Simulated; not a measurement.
An input:

```yaml
crystal:
  lattice:
    - [-1.6753126093, 1.6753126093, 1.6753126093]
    - [1.6753126093, -1.6753126093, 1.6753126093]
    - [1.6753126093, 1.6753126093, -1.6753126093]
  atoms:
    - { symbol: As, position: [0.0, 0.0, 0.0] }
hamiltonian:
  xc: r2scan
  pseudopotentials:
    kind: paw
    paw:
      As: "pseudopotentials/As.paw"
basis:
  ecutwfc: 500
  fft_grid_basis: typed
kpoints:
  mp_grid: { grid: [22, 22, 22], shift: [0, 0, 0] }
magnetization:
  spin_polarized: false
scf:
  occupations: { method: fermi_dirac, width: 0.1 }
output:
  write_density: true
  write_potential: true
  elf: true
  volumetric_format: npy
```

and its output:

```
Engine: dft, x86_64-unknown-linux-gnu
Pseudopotentials: kind: paw
Pseudopotential: As, paw, valence charge 15, recommended cutoff 500 eV (meta_gga) 
Functional definition: r2SCAN
  parameter k0 = 0.174
  parameter k1 = 0.065
  parameter a1 = 4.9479
  exchange = r2scan_x(k0 = k0, k1 = k1, a1 = a1)
  correlation = r2scan_c
Crystal: 1 atoms, lattice volume = 18.808 Å³
Basis set: ecut = 500 eV, 459 PW (Γ), exchange–correlation on 96×96×96 points (64 copies of the dense FFT grid, shifted against one another)
Bands: 12, of which v1, the nominal top of the filled ones, is band 8 counted from 1 (7 counted from 0)
Symmetry: 48 space group operations
Space group: Im-3m (ITA 229), of the structure as read, at distance tolerance 2.7e-5 Å
k-points: 328 of 10648
Non-local potential: As, projectors of the file, l = 0: 2, l = 1: 2, l = 2: 3, l = 3: 1
PAW form: soft (Blöchl's): semilocal exchange-correlation on the pseudo side does not see the compensation charge
PAW frozen core: As, regenerated for the run's functional (the file was generated under x = pbe(κ = 0.804, μ = 0.2195149727645171), c = pbe(β = 0.06672455060314922))
PAW one-centre angular grid: As, 590 points (default); XC on 160 Gauss nodes
Initial density: superposition of atomic densities (neutral atoms: chi_scale 0, normalization atom), corrected by the library's trained network
Initial wavefunctions: pseudopotential atomic-orbital guess
Functional: x = r2scan, c = r2scan; τ floored in thin density (d = 2e-4 eV/Å³)
SCF iter   1: F=—  HF=-4863.958095 eV  |F-HF|=—  |Δ(HF+E_count)|=         —  Δρ=2.44e-3  dr2=6.46e-4  dr2_τ=5.68e-4  ethr=1.77e-3  ⟨swp⟩=5.1  Hψ=23080  notcnv=0
SCF iter   2: F=—  HF=-4863.970945 eV  |F-HF|=—  |Δ(HF+E_count)|=   1.28e-2  Δρ=1.66e-3  dr2=3.19e-4  dr2_τ=6.06e-6  ethr=4.31e-6  ⟨swp⟩=2.0  Hψ=10446  notcnv=0  defer=50
SCF iter   3: F=—  HF=-4863.971610 eV  |F-HF|=—  |Δ(HF+E_count)|=   6.64e-4  Δρ=7.97e-4  dr2=7.30e-5  dr2_τ=1.71e-6  ethr=2.13e-6  ⟨swp⟩=2.0  Hψ=4747  notcnv=0  defer=50
SCF iter   4: F=—  HF=-4863.971769 eV  |F-HF|=—  |Δ(HF+E_count)|=   1.59e-4  Δρ=4.34e-5  dr2=3.46e-7  dr2_τ=6.77e-9  ethr=4.87e-7  ⟨swp⟩=2.0  Hψ=4726  notcnv=0  defer=50
iter 5 did not close the SCF: its close was put off for the readings that it lacked (scf_convergence_deferred on its scf_iter line)
SCF iter   5: F=-4863.971769 eV  HF=-4863.971769 eV  |F-HF|=2.06e-8  |Δ(HF+E_count)|=   4.93e-7  Δρ=9.21e-6  dr2=3.96e-9  dr2_τ=5.23e-10  ethr=2.31e-9  ⟨swp⟩=2.0  Hψ=6412  notcnv=0  defer=50
SCF iter   6: F=-4863.971769 eV  HF=-4863.971769 eV  |F-HF|=5.75e-10  |Δ(HF+E_count)|=   2.31e-8  Δρ=1.09e-6  dr2=1.08e-10  dr2_τ=4.54e-12  ethr=2.64e-11  ⟨swp⟩=1.5  Hψ=10695  notcnv=0
SCF 1 converged in 6 iterations: F = -4863.971769 eV  dr2 = 1.08e-10
SCF converged after 6 iterations
Free energy (F): -4863.971769 eV
Harris-Foulkes:  -4863.971769 eV  (|F-HF|=5.75e-10)
Internal energy: -4863.956134 eV  (E = F + TS)
E sigma→0 (E₀):  -4863.963952 eV
Entropy (-TS):   -0.015635 eV (-15.635 meV/atom)
Fermi energy:    12.509597 eV
--- Per-component energies (eV) ---
  E_band       = -214.012960
  E_kinetic    = 102.032152
  E_local      = -1440.237783  (includes V_loc(G=0)·N_el)
  E_nonlocal   = -670.539122
  E_hartree    = 826.349285
  E_xc         = -74.020480
  E_vxc        = -84.473436  (∫ρ·V_xc dr)
  E_paw        = -1846.586364  (= ΣΔE_a)
  E_vpaw       = 221.922295  (= ΣTr[D̂ρ^β])
  E_aug_tail   = -0.000005  (compensation charges beyond the density's cutoff)
  E_vtau       = 4.584442  (kinetic-family band-sum trace: ∫τ·v_τ [+ j·A + Jᵃ·Aᵃ] dr)
  E_ewald      = -1759.496410
  E_core_change = -1.457408  (= ΣΔE_core)
  E_smearing   = -0.015635  (= −TS)
  E_closure    = 0.000000  (closes the sum)
  Σ components = -4863.971769   (vs F -4863.971769, Δ=0.00e0)
--- Band table (eV; the first three rows and the last of 328) ---
  k-point 0: bands = ["-24.4688", "-24.4688", "-24.4688", "-24.4298", "-24.4298", "-3.3450", "18.8220", "18.8220", "18.8220", "26.4447", "26.4447", "26.4447"]
  k-point 1: bands = ["-24.4691", "-24.4684", "-24.4676", "-24.4301", "-24.4299", "-3.2901", "18.4366", "18.6541", "18.7904", "26.1634", "26.3267", "26.7204"]
  k-point 2: bands = ["-24.4697", "-24.4671", "-24.4638", "-24.4309", "-24.4301", "-3.1258", "17.4240", "18.2148", "18.6974", "25.5252", "25.7597", "27.4835"]
  k-point 327: bands = ["-24.4694", "-24.4694", "-24.4109", "-24.4109", "-24.4109", "5.8248", "10.0697", "10.0697", "10.0697", "16.7162", "16.7162", "39.0947"]
```

Command:

```sh
dft run input.yaml --threads 1 --pin off --max-ram 3584MiB --backend cpu --events-out ev --progress --plain --runs-dir out
```

On 1 thread of Intel(R) Xeon(R) Platinum 8259CL CPU @ 2.50GHz (Skylake/Cascade Lake) (shared host) this took about 15 s of wall time and 14 s of CPU time.
